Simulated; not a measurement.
# LaSi2Ni2: what a change of hamiltonian.hubbard, basis.ecutwfc, hamiltonian.xc does

All numbers are calculated (PBEsol, no spin polarisation, no spin-orbit coupling; PAW set soft_2, 420 eV, k-mesh 10×10×10), not measured. These are the settings of the reference run.

Cell:

```yaml
crystal:
  lattice:
    - [-2.03461, 2.03461, 4.79138]
    - [2.03461, -2.03461, 4.79138]
    - [2.03461, 2.03461, -4.79138]
  atoms:
    - { symbol: La, position: [0.00000, 0.00000, 0.00000] }
    - { symbol: Ni, position: [0.75000, 0.25000, 0.50000] }
    - { symbol: Ni, position: [0.25000, 0.75000, 0.50000] }
    - { symbol: Si, position: [0.36689, 0.36689, 0.00000] }
    - { symbol: Si, position: [0.63311, 0.63311, 0.00000] }
```

The reference run of this cell is solved again as a single point with these keys changed:

| key | reference run | changed run |
| --- | --- | --- |
| hamiltonian.hubbard | not typed | {sites: [{species: Ni, l: d, u_eff: 5.0}], double_counting: fll} |
| basis.ecutwfc | 420 | 800 eV |
| hamiltonian.xc | pbesol | pbe |

Q: How does the changed run end?

A: 

```
            quantity  reference run  changed run
      pressure (GPa)            0.0          5.2
largest force (eV/Å)           0.00         0.14
gap on the mesh (eV)           0.00         0.00
```

The Hamiltonian isn't the same, so energies aren't compared. It took 10 iterations.

Caveats: the reference run: a metal with Cr, Mn, Fe, Co or Ni was run without spin, and may be magnetic; a single point, atoms not relaxed again; a change of U can also leave the f or d shell in another state.

Time and hardware: of two timed runs behind this (inputs of 5 atoms), the shorter took 7.3 s of wall time and the longer 16 s, on 8 threads of Arm Neoverse V2. For example: PBEsol cell relaxation, 16 s. Launch command: `dft run input.yaml --threads 8 --pin off --max-ram 14336MiB --backend cpu --events-out ev --progress --plain --runs-dir out`. The hosts were shared with other jobs. The program was a development build.
